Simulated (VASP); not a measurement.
## MgZnO2 (strained ordered alloy on rocksalt lattice): one PBE single-point calculation in two programs

```
CELL_PARAMETERS angstrom
2.99931 0.02055 0.00000
0.02055 2.99931 0.00000
0.00000 0.00000 4.23405
ATOMIC_POSITIONS crystal
Mg 0.00000 0.00000 0.00000
O 0.00000 0.00000 0.50000
Zn 0.50000 0.50000 0.50000
O 0.50000 0.50000 0.00000
```

The two codes use different PAW datasets and cutoffs. VASP's cell holds 26 valence electrons and the unnamed code's 34. The unnamed code's stress includes a Pulay correction; VASP's doesn't.

Cutoffs: 520 eV in VASP, 420 eV in the unnamed code. k meshes: 8×8×6 and 8×8×6.

```
                              VASP  unnamed
gap between bands v and c  1.62 eV  1.65 eV
         least direct gap  2.92 eV  2.94 eV
                 pressure  7.0 GPa  6.8 GPa
```

Band v is the last that the valence electrons fill when counted band by band, and c is the next. Levels in eV from the top of v, the unnamed code:

```
point    v−1      v     c   c+1
    Γ  -1.34  -1.29  1.65  7.01
    X  -1.84  -0.15  7.22  7.28
    M  -2.69  -2.56  4.25  8.75
    Z  -1.64  -1.59  5.07  6.59
    R  -0.16   0.00  5.74  6.20
    A  -2.98  -2.20  7.03  9.74
```

VASP:

```csv
point,v−1,v,c,c+1
Γ,-1.34,-1.30,1.62,6.97
X,-1.86,-0.15,7.20,7.25
M,-2.71,-2.58,4.21,8.71
Z,-1.65,-1.60,5.05,6.56
R,-0.16,0.00,5.72,6.17
A,-2.99,-2.20,7.00,9.73
```

Timing: the PBE single point behind this (4 atoms in its input) took 43 s (wall time) on one MPI rank of Intel Xeon Platinum 8488C. Launch command: `mpirun -np 1 vasp_std`. The host was shared with other jobs, which can slow a run.
